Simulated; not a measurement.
## CdSe₄: from a guess to a relaxed structure

Theory: DFT PBE, scalar-relativistic, plane waves, PAW. Cutoff 420 eV, Gaussian smearing, Γ-centred meshes. Cell and atoms relax first on a coarse mesh, the cell is then made exact in the group found at 0.06 to 0.08 Å, and last on a converged mesh; the steps can't lower the symmetry of their start. No spin polarisation.

The guess for CdSe₄ was made by a generator: random cell by space group and Wyckoff sites (Pmm2, No. 25). The dimensions are guesses.

```cif
data_structure
_symmetry_space_group_name_H-M 'P 1'
_symmetry_Int_Tables_number 1
_cell_length_a 3.7787
_cell_length_b 7.6003
_cell_length_c 5.5913
_cell_angle_alpha 90.000
_cell_angle_beta 90.000
_cell_angle_gamma 90.000
_cell_volume 160.58
loop_
_atom_site_label
_atom_site_type_symbol
_atom_site_fract_x
_atom_site_fract_y
_atom_site_fract_z
_atom_site_occupancy
Cd1 Cd 0.50000 0.00000 0.54483 1
Se1 Se 0.00000 0.86179 0.21415 1
Se2 Se 0.00000 0.13821 0.21415 1
Se3 Se 0.00000 0.27511 0.49816 1
Se4 Se 0.00000 0.72489 0.49816 1
```

Energies over the elements count from the elements' standard structures at the same level, with no fitted energy shifts.

Q: What does it relax into?

A: The symmetry stays Pmm2 (No. 25). The volume per atom grows by 15.3 %, from 32.1 to 37.0 Å³. The shortest distance goes from 1.90 Å (Se–Se) to 2.40 Å (Se–Se). Conventional cell: a = 4.074 Å, b = 8.269 Å, c = 5.498 Å. Cd is surrounded by 4 Se at 2.76 Å; Se on its first site is surrounded by 2 Se at 2.40–2.49 Å; around Se on its second site lie 1 Se at 2.40 Å and 2 Cd at 2.76 Å.

```cif
data_structure
_symmetry_space_group_name_H-M 'Pmm2'
_symmetry_Int_Tables_number 25
_cell_length_a 4.0738
_cell_length_b 8.2691
_cell_length_c 5.4978
_cell_angle_alpha 90.000
_cell_angle_beta 90.000
_cell_angle_gamma 90.000
_cell_volume 185.20
loop_
_atom_site_label
_atom_site_type_symbol
_atom_site_symmetry_multiplicity
_atom_site_Wyckoff_symbol
_atom_site_fract_x
_atom_site_fract_y
_atom_site_fract_z
_atom_site_occupancy
Cd1 Cd 1 c 0.50000 0.00000 0.64297 1
Se1 Se 2 g 0.00000 0.84934 0.11886 1
Se2 Se 2 g 0.00000 0.21562 0.54438 1
```

Q: How does it come out in energy, and is it a metal?

A: The energy over the elements is −0.03 eV/atom and the gap on the 8×4×6 mesh of the 5-atom cell is 0 eV (a metal).

The formation energy is too near zero to say whether this cell lies below the elements.

The last run used Gaussian smearing of 0.10 eV. The k mesh leaves some 4 meV/atom of noise in the energy of each metallic cell. No dispersion correction is applied, so the spacing and binding between layers, chains or molecules are poorly described. The reference form of Se is held partly by dispersion forces, which this level lacks. Symmetry constrained the relaxation, so the result can be a saddle point. Another cell of the same search, in P1, lies 42 meV/atom lower, so this cell isn't the stable form at this level.

Time and hardware: 3 of the runs behind this (PBE cell relaxation; inputs of 5 to 10 atoms) took 30 s to 6.6 min of wall time each, on one thread of AMD EPYC 9R45 (Zen 5). Launch command: `dft run input.yaml --threads 1 --pin off --max-ram 2560MiB --backend cpu --events-out ev --progress --plain --runs-dir out`. The hosts were shared, and the program was a development build.
